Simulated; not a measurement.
# SnS2 (CdI2 type): a single-point run

Aim: a sound single-point run of SnS2 (CdI2 type). The structure is shown as the input types it.

Program: an electronic-structure code. Level of theory: Kohn-Sham DFT, with the functional, basis and potentials that each input names (as first typed). These are calculated values, not measurements.

## (1) The system as given

It takes space group P-3m1 (No. 164, trigonal). The conventional cell has a = 3.673 Å, b = 3.673 Å, c = 6.275 Å, α = 90.00°, β = 90.00°, γ = 120.00°. Sn (site symmetry -3m) has 6 S at 2.58 Å in its first shell of neighbours. S (site symmetry 3m) is surrounded by 3 Sn at 2.58 Å.

As a file:

```cif
data_structure
_symmetry_space_group_name_H-M 'P-3m1'
_symmetry_Int_Tables_number 164
_cell_length_a 3.6735
_cell_length_b 3.6735
_cell_length_c 6.2751
_cell_angle_alpha 90.000
_cell_angle_beta 90.000
_cell_angle_gamma 120.000
_cell_volume 73.33
loop_
_atom_site_label
_atom_site_type_symbol
_atom_site_symmetry_multiplicity
_atom_site_Wyckoff_symbol
_atom_site_fract_x
_atom_site_fract_y
_atom_site_fract_z
_atom_site_occupancy
Sn1 Sn 1 a 0.00000 0.00000 0.00000 1
S1 S 2 d 0.33333 0.66667 0.23296 1
```

## (2) Running it

Input file input.yaml:

```yaml
crystal:
  lattice:
    - [3.673480701817, 0.0, 0.0]
    - [-1.836740350908, 3.181327608085, 0.0]
    - [0.0, 0.0, 6.275105752]
  atoms:
    - { symbol: Sn, position: [0.0, 0.0, 0.0] }
    - { symbol: S, position: [0.3333333333333, 0.6666666666667, 0.2329618837] }
    - { symbol: S, position: [0.6666666666667, 0.3333333333333, 0.7670381163] }
basis:
  ecutwfc: 500
  ecutrho_ratio: 4
kpoints:
  mp_grid: { grid: [8, 8, 4] }
hamiltonian:
  xc: r2scan
  hubbard: { sites: [{ species: Sn, l: p, u_eff: 40.0 }] }
scf:
  occupations: { method: gaussian, width: 0.05 }
  max_iter: 100
output:
  forces: true
  stress: true
```

Started as:

```
$ dft run input.yaml --threads 4 --pin off --max-ram 7168MiB --backend cpu --events-out ev --progress --plain --runs-dir out
```

**Question.** How will this run end, and is anything wrong with its input?

The program finished normally. It gives a pressure of 27 GPa and a largest force of 2.5 eV/Å, which is large; a structure far from rest gives such values too, whatever the setting.

Look at the input: hamiltonian.hubbard.sites is [{species: Sn, l: p, u_eff: 40.0}]. The U is far outside the few eV that correlated shells need; it reshapes the shell's occupations.

The test: delete hamiltonian.hubbard.sites.

Run times: of two timed runs behind this (inputs of 3 atoms), the shorter took 1.4 s of wall time and the longer 8.8 s, on 4 threads of Intel Xeon 6975P-C (Granite Rapids). For example: r2SCAN single point, 8.8 s. The hosts were shared with other jobs. The program was a development build.
